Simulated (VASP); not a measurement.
The system is TiB.

```
Ti B
1.0
     1.56678   -4.11935    0.00000
     1.56678    4.11935    0.00000
     0.00000    0.00000    3.04319
Ti B
2 2
Direct
  0.85250 0.14750 0.75000
  0.14750 0.85250 0.25000
  0.56243 0.43757 0.75000
  0.43757 0.56243 0.25000
```

The cell was built by a generator and needn't be a form met in nature.

| Item | Value |
| --- | --- |
| Program | VASP 6.6.1 |
| Task | relaxation of cell and atoms |
| Functional | PBEsol |
| Potentials or basis | VASP PAW PBE potentials, release 64 (Ti_sv, B) |
| Cutoff | 600 eV |
| k mesh | 10 × 10 × 10 |
| Occupations | gaussian, width 0.03 eV |
| Spin | no spin polarisation |

At the start: pressure 12.7 GPa; volume 9.82 Å³/atom.

How do energy, volume and symmetry change on relaxing?

Over 10 steps the energy falls by 38.2 meV/atom and the volume is 10.39 Å³/atom (+5.8 %); space group Cmcm (No. 63, to 0.05 Å).

The path:
```tsv
step	energy change (eV)	largest force (eV/Å)	pressure (GPa)	volume (Å³)
1	0.0000	0.6040	12.70	39.28
2	-0.0689	0.2039	-10.90	43.85
3	-0.1361	0.3246	-2.29	41.87
4	-0.1517	0.0739	0.69	41.45
5	-0.1525	0.0298	0.14	41.52
6	-0.1525	0.0347	0.12	41.53
7	-0.1526	0.0072	-0.06	41.57
8	-0.1526	0.0128	-0.12	41.56
9	-0.1526	0.0076	0.07	41.54
10	-0.1526	0.0048	0.05	41.55
```

Final structure:
```cif
data_structure
_symmetry_space_group_name_H-M 'P 1'
_symmetry_Int_Tables_number 1
_cell_length_a 4.5082
_cell_length_b 4.5082
_cell_length_c 3.0365
_cell_angle_alpha 90.000
_cell_angle_beta 90.000
_cell_angle_gamma 137.686
_cell_volume 41.55
loop_
_atom_site_label
_atom_site_type_symbol
_atom_site_fract_x
_atom_site_fract_y
_atom_site_fract_z
_atom_site_occupancy
Ti1 Ti 0.85623 0.14377 0.75000 1
Ti2 Ti 0.14377 0.85623 0.25000 1
B1 B 0.55902 0.44098 0.75000 1
B2 B 0.44098 0.55902 0.25000 1
```

Caveat: the PAW data sets were made with another functional, which shifts forces and pressure a little.

Time and hardware: the PBEsol cell relaxation behind this (4 atoms in its input) took 12 min on one MPI rank of Intel Xeon Platinum 8259CL (Skylake/Cascade Lake). Command: `mpirun -np 1 vasp_std > vasp.out`. The host was shared, so the time is rough.
